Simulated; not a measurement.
One input, then a changed one: CuTe (zincblende type)

First run: DFT, PBE, PAW with the program's default frozen-core files, scalar-relativistic.

Command: `dft run input.yaml --threads 1 --pin off --max-ram 2048MiB --backend cpu --events-out ev --progress --plain --runs-dir out` It took 13 s on 1 thread of Arm Neoverse V1, on a shared host, peak memory 0.37 GiB.

```yaml
crystal:
  lattice:
    - [0.0, 2.8478701797, 2.8478701797]
    - [2.8478701797, 0.0, 2.8478701797]
    - [2.8478701797, 2.8478701797, 0.0]
  atoms:
    - { symbol: Cu, position: [0.0, 0.0, 0.0] }
    - { symbol: Te, position: [0.25, 0.25, 0.25] }
kpoints:
  mp_grid: { grid: [12, 12, 12] }
  band_path:
    path:
      - [0.0, 0.0, 0.0]
      - [-0.5, -0.5, 0.0]
      - [-0.375, -0.375, 0.25]
      - [-0.375, 0.0, 0.375]
      - [0.0, 0.0, 0.0]
      - [0.0, 0.0, 0.5]
      - [-0.5, -0.25, 0.25]
      - [-0.5, -0.5, 0.0]
    npoints: 8
scf:
  occupations: { method: fermi_dirac, width: 0.1 }
hamiltonian:
  xc: pbe
  pseudopotentials: { kind: paw }
output:
  forces: true
  stress: true
  eigenvalues: true
  populations: true
  dos: { projected: true, de: 0.2, e_range: [-14, 8] }
```

The cell comes from a relaxation on PAW files under the same functional, begun from a prototype that needn't be the stable phase.

This run: volume at 0.9 of the series' base cell.

It converges in 7 SCF iterations at a pressure of 7.54 GPa, cutoff 420 eV.

The input is then changed:

```diff
   populations: true
-  dos: { projected: true, de: 0.2, e_range: [-14, 8] }
+  write_density: true
+  write_potential: true
+  elf: true
+  volumetric_format: npy
+basis:
+  ecutwfc: "500 eV"
```

Predict the outcome of the changed run.

It converges in 7 SCF iterations at a pressure of 7.55 GPa, cutoff 500 eV, free energy -1.7 meV/atom against the first run's. More than one line changes, and not each need have an effect. Results part of its log:
```
SCF 1 converged in 7 iterations: F = -13605.097308 eV  dr2 = 2.99e-9
  greatest PAW one-centre occupation: 1.000 electrons in one spin orbital (limit 2), on the Cu atom at site 0 (counted from 0), in its partial waves of l = 0
NSCF: frozen V_eff on 57 k-points
SCF converged after 7 iterations
Free energy (F): -13605.097308 eV
Harris-Foulkes:  -13605.097308 eV  (|F-HF|=3.29e-9)
Internal energy: -13605.053453 eV  (E = F + TS)
E sigma→0 (E₀):  -13605.075380 eV
Entropy (-TS):   -0.043855 eV (-21.928 meV/atom)
Fermi energy:    10.180787 eV
--- Per-component energies (eV) ---
  E_band       = -722.270598
  E_kinetic    = 481.890331
  E_local      = -6639.273645  (includes V_loc(G=0)·N_el)
  E_nonlocal   = 81.177882
  E_hartree    = 3204.143745
  E_xc         = -214.156434
  E_vxc        = -220.193753  (∫ρ·V_xc dr)
  E_paw        = -6326.622156  (= ΣΔE_a)
  E_vpaw       = -834.153414  (= ΣTr[D̂ρ^β])
  E_aug_tail   = 0.000093  (compensation charges beyond the density's cutoff)
  E_ewald      = -4192.213268
  E_smearing   = -0.043855  (= −TS)
  E_closure    = -0.000000  (closes the sum)
  Σ components = -13605.097308   (vs F -13605.097308, Δ=0.00e0)
--- Forces (eV/Å), atoms counted from 1 ---
  atom   1  Cu     0.00000000    -0.00000000     0.00000000
  atom   2  Te    -0.00000000     0.00000000     0.00000000
  max |Σ_I F_I| component: 1.62e-17 eV/Å
--- Stress (GPa, compression-positive) ---
        7.546109       0.000000       0.000000
       -0.000000       7.546109       0.000000
       -0.000000      -0.000000       7.546109
  P = ⅓ Tr σ = 7.5461 GPa (75.461 kbar)
--- Band table (eV; the first three rows and the last of 72) ---
  k-point 0: bands = ["-102.5163", "-59.8925", "-59.8925", "-59.8925", "-26.4593", "-26.4593", "-26.4593", "-26.4402", "-26.4402", "-2.3337", "6.3171", "6.3171", "6.3171", "7.3231", "7.3231", "11.7654", "11.7654", "11.7654", "13.9153", "15.8246", "15.8246", "15.8246"]
  k-point 1: bands = ["-102.5163", "-59.8925", "-59.8925", "-59.8925", "-26.4593", "-26.4591", "-26.4591", "-26.4401", "-26.4401", "-2.2696", "6.2600", "6.3290", "6.3290", "7.3193", "7.3193", "11.0503", "11.6435", "11.6435", "14.3282", "15.9386", "15.9916", "15.9916"]
  k-point 2: bands = ["-102.5163", "-59.8925", "-59.8925", "-59.8925", "-26.4592", "-26.4587", "-26.4587", "-26.4400", "-26.4400", "-2.0850", "6.0848", "6.3604", "6.3604", "7.3119", "7.3119", "9.8412", "11.3490", "11.3490", "14.4417", "16.3537", "16.3537", "16.7390"]
  k-point 71: bands = ["-102.5163", "-59.8926", "-59.8926", "-59.8925", "-26.4587", "-26.4580", "-26.4548", "-26.4405", "-26.4386", "-0.6386", "5.4764", "5.8123", "6.7889", "7.2608", "7.4532", "7.6988", "7.7210", "8.5542", "16.1675", "16.9658", "17.4670", "17.6021"]
--- Löwdin populations: 2 sites ---
  site symbol       q [e]
     0     Cu     18.4484
     1     Te     16.3476
  spilling = 0.005829 (of n_electrons = 35.000000)
```
